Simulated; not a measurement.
Put BPd₂ in Fd-3m (No. 227): B on 8b; Pd on 16c.

Theory: DFT PBE, scalar-relativistic, plane waves, PAW. Cutoff 420 eV, Γ-centred mesh, Gaussian smearing, no spin polarisation.

Energies over the elements count from the elements' standard structures at the same level, with no fitted energy shifts.

Question: Give the relaxed lattice parameters and positions.

Answer:

Space group Fd-3m:1 (No. 227). a = 7.232 Å, b = 7.232 Å, c = 7.232 Å, α = 90.00°, β = 90.00°, γ = 90.00°
```
atom  site  symmetry       x       y       z
   B    8b      -43m  0.0000  0.0000  0.5000
  Pd   16c      .-3m  0.1250  0.1250  0.1250
```

It has the cubic Laves (C15) type. B has 12 Pd at 3.00 Å and 4 B at 3.13 Å; Pd is surrounded by 6 Pd at 2.56 Å and 6 B at 3.00 Å.

Question: Where does its energy lie, and is it a metal?

Answer: The energy over the elements is +1.39 eV/atom and the gap on the 10×10×10 mesh of the 6-atom cell is 0 eV (a metal). It can't be a ground state, since the elements alone are lower.

The last run used Gaussian smearing of 0.10 eV. A structure relaxed within its symmetry needn't be a true minimum. Another cell of BPd2 relaxed alike, in P6_3/mmc, lies 1.52 eV/atom lower, so this cell isn't the stable form at this level.

Wall times with 6 atoms in the input, where recorded: PBE single point (2 runs), 1.5 to 5.6 s each; PBE cell relaxation (3 runs), 6.2 to 31 s each. They ran on one thread of Intel Xeon Platinum 8375C (Ice Lake). Each time covers all that its run computed. The hosts were shared, so the times are rough. The program was a development build.
